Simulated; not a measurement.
A crystal relaxed with r2SCAN has space group I-42m (No. 121) and a = 6.146 Å, c = 12.294 Å.

```
atom  site       x       y       z
  Cd    4d  0.0000  0.5000  0.2500
  Se    8i  0.2483  0.7517  0.3742
  Cd    2b  0.5000  0.5000  0.0000
  Xx    2a  0.0000  0.0000  0.0000
```

With r2SCAN the gap is 0.59 eV and direct, at Γ. With HSE06 the gap is 1.04 eV and direct, at Γ. PBE gives a direct gap of 0.16 eV at Γ. Meshes: r2SCAN 6×6×6, HSE06 4×4×4, PBE 6×6×6.

Question: Which element is Xx?
A. Mg
B. Zn
C. Hg

Answer: C. Xx is Hg: an ordered 8-atom cell of Cd₃HgSe₄ on the zincblende lattice (I-42m). Around Cd lie 4 Se at 2.66 Å; around Se lie 3 Cd at 2.66 Å and 1 Hg at 2.68 Å; around Hg lie 4 Se at 2.68 Å.

Note: simulated data, non-magnetic, for a generated structure that need not be the stable one.

Spin-orbit coupling is left out; in compounds of Pb, Bi, Tl or Hg it can lower a gap by up to about 1 eV, split its edges or invert the bands.

Timing: 6 timed runs behind this (inputs of 8 atoms) took 54 s to 3.4 min of wall time each (median 2.1 min), on 2 threads of AMD EPYC 7R13 (Zen 3), plus one NVIDIA H100 GPU for 2 of the runs. The hosts were shared, so the times are rough. The program was a development build.
